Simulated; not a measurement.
**BAs (GaSe sheet): how the settings move a single-point run**

How sensitive is a single-point run of BAs (GaSe sheet) to its settings? A reference run comes first, then one run with altered input.

Method: reference: DFT, r2SCAN, all-electron LAPW, scalar-relativistic.

**1. The system as given**

It takes space group P-6m2 (No. 187, hexagonal). The conventional cell has a = 3.340 Å, b = 3.340 Å, c = 19.201 Å, α = 90.00°, β = 90.00°, γ = 120.00°. B (site symmetry 3m) is surrounded by 1 B at 1.81 Å and 3 As at 2.05 Å. Around As (site symmetry 3m) lie 3 B at 2.05 Å.

Structure file:

```
B As
1.0
     3.34032    0.00000    0.00000
    -1.67016    2.89280    0.00000
     0.00000    0.00000   19.20100
B As
2 2
Direct
  0.33333 0.66667 0.54709
  0.33333 0.66667 0.45291
  0.66667 0.33333 0.58335
  0.66667 0.33333 0.41665
```

**2. The reference run**

input.yaml

```yaml
crystal:
  lattice:
    - [3.3403182135, 0.0, 0.0]
    - [-1.6701591067, 2.8928004296, 0.0]
    - [0.0, 0.0, 19.201]
  atoms:
    - { symbol: B, position: [0.3333333333, 0.6666666667, 0.5470890805] }
    - { symbol: B, position: [0.3333333333, 0.6666666667, 0.4529109195] }
    - { symbol: As, position: [0.6666666667, 0.3333333333, 0.5833543784] }
    - { symbol: As, position: [0.6666666667, 0.3333333333, 0.4166456216] }
kpoints:
  mp_grid: { grid: [12, 12, 1] }
  band_path:
    path:
      - [0.0, 0.0, 0.0]
      - [0.5, 0.0, 0.0]
      - [0.3333333333, 0.3333333333, 0.0]
      - [0.0, 0.0, 0.0]
      - [0.0, 0.0, 0.5]
      - [0.5, 0.0, 0.5]
      - [0.3333333333, 0.3333333333, 0.5]
      - [0.0, 0.0, 0.5]
      - [0.5, 0.0, 0.5]
    npoints: 8
scf:
  occupations: { method: fermi_dirac, width: 0.02 }
hamiltonian:
  xc: r2scan
  pseudopotentials: { kind: all_electron, lapw: { basis_error: 0.001 } }
output:
  forces: true
  stress: true
  eigenvalues: true
efield:
  axis: 3
  amplitude: 0.1
  dipole_correction: true
```

Launch:

```bash
$ dft run input.yaml --threads 2 --pin off --max-ram 5120MiB --backend cpu --events-out ev --progress --plain --runs-dir out
```

**3. Changed: mp_grid.grid [6, 6, 1], n_extra_bands 32**

input.yaml, as its differences from that of step 2:

```diff
@@ -11,3 +11,3 @@
 kpoints:
-  mp_grid: { grid: [12, 12, 1] }
+  mp_grid: { grid: [6, 6, 1] }
   band_path:
@@ -26,2 +26,3 @@
   occupations: { method: fermi_dirac, width: 0.02 }
+  n_extra_bands: 32
 hamiltonian:
```

What does the calculation give? Wanted: for each run, ending; energy change; gap; force.

The runs gave:

| run | ending | energy change | gap (eV) | force (eV/Å) | cycles | time |
| --- | --- | --- | --- | --- | --- | --- |
| reference | converged | 0 | 0.00 | 0.34 | 11 | 73 s |
| 1: mp_grid.grid [6, 6, 1], n_extra_bands 32 | converged | -6.4 meV/atom | 0.00 | 0.54 | 14 | 99 s |

Residual by cycle in the longest SCF loop of each run; runs are numbered as in the table. The quantity is the density residual dr2, in eV.

| cycle | reference | run 1 |
| --- | --- | --- |
| 1 | 6.66 | 6.6 |
| 2 | 0.855 | 2.14 |
| 3 | 0.166 | 0.264 |
| 5 | 0.00208 | 0.0119 |
| 6 | 1.3e-4 | 0.00196 |
| 7 | 4.3e-5 | 7.1e-4 |
| 8 | 6.3e-6 | 6.6e-5 |
| 9 | 4.9e-7 | 1.9e-5 |
| 10 | 3.3e-8 | 3.2e-6 |
| 12 | - | 2.0e-7 |
| 13 | - | 1.1e-7 |
| 14 | - | 4.5e-8 |

What this shows: Changing the k-point mesh and band count moves the energy by -6.4 meV/atom, and the largest force goes from 0.34 to 0.54 eV/Å. Sampling errors of the energy have no fixed sign. Of the settings changed, the mesh is the one that moves energies this far.

Timing: of two timed runs behind this (inputs of 4 atoms), the shorter took 73 s of wall time and the longer 99 s, on 2 threads of Arm Neoverse V2. The hosts were shared, and the program was a development build.
